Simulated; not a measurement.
# Carbon, diamond: r²SCAN0 after r²SCAN

Aim: see what exact exchange does to the levels, and what it costs. Spin polarisation is left out. The geometry was relaxed under r²SCAN beforehand and is kept. Exact exchange is dear, so the k-mesh is coarse, and r²SCAN is run on the same mesh for comparison.

Computed with an electronic-structure code (DFT, plane waves (500 eV) with PBE-made PAW files, scalar-relativistic; functionals as named at each step, unless a step says otherwise).

### 1 The structure to begin with

The structure is cubic, space group Fd-3m (No. 227). Conventional cell: a = 3.560 Å, b = 3.560 Å, c = 3.560 Å, α = 90.00°, β = 90.00°, γ = 90.00°. C (site symmetry -43m) has 4 C at 1.54 Å as nearest neighbours.

Structure file:

```cif
data_structure
_symmetry_space_group_name_H-M 'Fd-3m:1'
_symmetry_Int_Tables_number 227
_cell_length_a 3.5603
_cell_length_b 3.5603
_cell_length_c 3.5603
_cell_angle_alpha 90.000
_cell_angle_beta 90.000
_cell_angle_gamma 90.000
_cell_volume 45.13
loop_
_atom_site_label
_atom_site_type_symbol
_atom_site_symmetry_multiplicity
_atom_site_Wyckoff_symbol
_atom_site_fract_x
_atom_site_fract_y
_atom_site_fract_z
_atom_site_occupancy
C1 C 8 a 0.50000 0.00000 0.50000 1
```

### 2 r²SCAN, coarse mesh

The run with r²SCAN.

Input file input.yaml:

```yaml
crystal:
  lattice:
    - [0.0, 1.7801477522, 1.7801477522]
    - [1.7801477522, 0.0, 1.7801477522]
    - [1.7801477522, 1.7801477522, 0.0]
  atoms:
    - { symbol: C, position: [0.5, 0.5, 0.5] }
    - { symbol: C, position: [0.75, 0.75, 0.75] }
hamiltonian:
  xc: r2scan
  pseudopotentials:
    kind: paw
    paw:
      C: "pseudopotentials/C.paw"
basis:
  ecutwfc: 500
  fft_grid_basis: typed
kpoints:
  mp_grid: { grid: [8, 8, 8], shift: [0, 0, 0] }
magnetization:
  spin_polarized: false
scf:
  occupations: { method: fermi_dirac, width: 0.1 }
```

On the command line:

```sh
> dft run input.yaml --threads 4 --pin off --max-ram 8192MiB --backend cpu --events-out ev --progress --plain --runs-dir out
```

### 3 r²SCAN0 on the coarse mesh

The run with r²SCAN0.

input.yaml, as its differences from that of step 2:

```diff
@@ -9,3 +9,3 @@
 hamiltonian:
-  xc: r2scan
+  xc: r2scan0
   pseudopotentials:
```

(Steps that only read results are left out.)

What does the calculation give? Wanted: r²SCAN: gap; r²SCAN0: gap; r²SCAN0: relative to graphite.

**Answer**, as computed:

| quantity | value |
| --- | --- |
| r²SCAN: gap | 4.37 eV |
| r²SCAN0: gap | 6.15 eV |
| r²SCAN0: SCF cycles, exchange loops | 9, 2 |
| r²SCAN0: CPU time over that of r²SCAN | 5.3 |
| r²SCAN0: relative to graphite | +59 meV/atom |

In words: The gap goes from 4.37 eV under r²SCAN to 6.15 eV under r²SCAN0. r²SCAN0 cost 5.3 times the CPU time of r²SCAN. The exchange operator of r²SCAN0 was renewed in 2 outer loops. The mesh samples the bands at few points and may miss the band edges. To compare with dense-mesh energies, the change of r²SCAN from this mesh and smearing to its dense run (-0.4 meV/atom, from a run not shown) is added. Under r²SCAN0 it lies 59 meV/atom above graphite (computed apart in the same way). Absolute energies differ from functional to functional, by eV per atom at times, and say nothing by themselves.

Timing: of two timed runs behind this (inputs of 2 atoms), the shorter took 1.6 s of wall time and the longer 3.1 s, on 4 threads of Arm Neoverse N1. The hosts were shared, and the program was a development build.
